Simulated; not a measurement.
A trial structure of MgF₂ was built thus: 4-connected net, bridging atoms on its edges (Im-3m, No. 229). Its size is a rough estimate.

```
Mg F
1.0
    -5.22669    5.22669    5.22669
     5.22669   -5.22669    5.22669
     5.22669    5.22669   -5.22669
Mg F
6 12
Direct
  0.75000 0.25000 0.50000
  0.25000 0.75000 0.50000
  0.50000 0.25000 0.75000
  0.75000 0.50000 0.25000
  0.50000 0.75000 0.25000
  0.25000 0.50000 0.75000
  0.62500 0.25000 0.62500
  0.75000 0.37500 0.37500
  0.62500 0.00000 0.37500
  0.00000 0.37500 0.62500
  0.37500 0.00000 0.62500
  0.00000 0.62500 0.37500
  0.37500 0.75000 0.37500
  0.25000 0.62500 0.62500
  0.62500 0.37500 0.00000
  0.37500 0.37500 0.75000
  0.62500 0.62500 0.25000
  0.37500 0.62500 0.00000
```

Level of theory: DFT PBE, scalar-relativistic, plane waves, PAW. Cutoff 420 eV, Gaussian smearing, Γ-centred meshes. Cell and atoms relax first on a coarse mesh and then on a converged one. In between, the cell is made exact in the group found at 0.06 Å. The steps can't lower the symmetry of their start. No spin polarisation.

A guess keeps its type if space group and coordination stay and the shape of the cell changes little (axis ratios within about 15 %, angles within 6°); the volume may change.

Question: Will the relaxed cell still be of the starting type?

Answer: It keeps its type. The symmetry stays Im-3m (No. 229). The volume per atom grows by 2.3 %, from 31.7 to 32.5 Å³. The shortest distance goes from 1.85 Å (Mg–F) to 1.88 Å (Mg–F). Counting neighbours within 15 % of an atom's shortest distance, the start has F 2, Mg 4 and the end F 2, Mg 4.

The last run used a 4×4×4 mesh for its 18-atom cell and Gaussian smearing of 0.02 eV. A structure relaxed within its symmetry needn't be a true minimum.

Wall-clock times with 18 atoms in the input, where recorded: PBE single point, 22 s; PBE cell relaxation (2 runs), 2 to 2.4 min each. They ran on one thread of Arm Neoverse V1. Launch command: `dft run input.yaml --threads 1 --pin off --max-ram 2560MiB --backend cpu --events-out ev --progress --plain --runs-dir out`. Each time covers all that its run computed. The hosts were shared, and the program was a development build.
